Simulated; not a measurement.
TaTe:

```
CELL_PARAMETERS angstrom
3.61695 0.00000 0.00000
0.00000 3.61695 0.00000
0.00000 0.00000 3.61695
ATOMIC_POSITIONS crystal
Ta 0.00000 0.00000 0.00000
Te 0.50000 0.50000 0.50000
```

The cell was built by a generator and needn't be a form met in nature.

| Property | Result |
| --- | --- |
| Program | unnamed code |
| Task | relaxation of cell and atoms |
| Functional | revPBE |
| Potentials or basis | built-in PAW |
| Cutoff | 420 eV (not typed: the program's choice for these potentials) |
| k mesh | 7 × 7 × 7 |
| Occupations | fermi-dirac, width 0.05 eV |
| Spin | no spin polarisation |

At the start: volume 23.66 Å³/atom.

**Question.** How do energy, volume and symmetry change on relaxing?

**Answer.** It ends after 5 steps and the volume is 20.22 Å³/atom (-14.5 %); space group Pm-3m (No. 221, to 0.05 Å).

Step by step:
```csv
step,energy change (eV),largest force (eV/Å),volume (Å³)
1,0.0000,0.0000,47.32
2,-0.3788,0.0000,40.73
3,-0.3796,0.0000,40.34
4,-0.3797,0.0000,40.44
5,-0.3785,0.0000,40.44
```

Final structure:
```
CELL_PARAMETERS angstrom
3.43240 0.00000 0.00000
0.00000 3.43240 0.00000
0.00000 0.00000 3.43240
ATOMIC_POSITIONS crystal
Ta 0.00000 0.00000 0.00000
Te 0.50000 0.50000 0.50000
```

Caveat: the plane-wave basis is chosen anew once the cell has moved, so the energies of steps on either side of that aren't comparable; the PAW data sets come from PBE, with cores solved anew for the run's functional, which leaves a small shift of forces and pressure.

The revPBE cell relaxation behind this (2 atoms in its input) needed 5.4 s on 2 threads of Intel Xeon at 2.7 GHz, with a peak memory of 0.36 GiB. Command: `dft run input.yaml --threads 2 --pin off --max-ram 5632MiB --backend cpu --events-out ev --progress --plain --runs-dir out`. The host was shared, and the program was a development build.
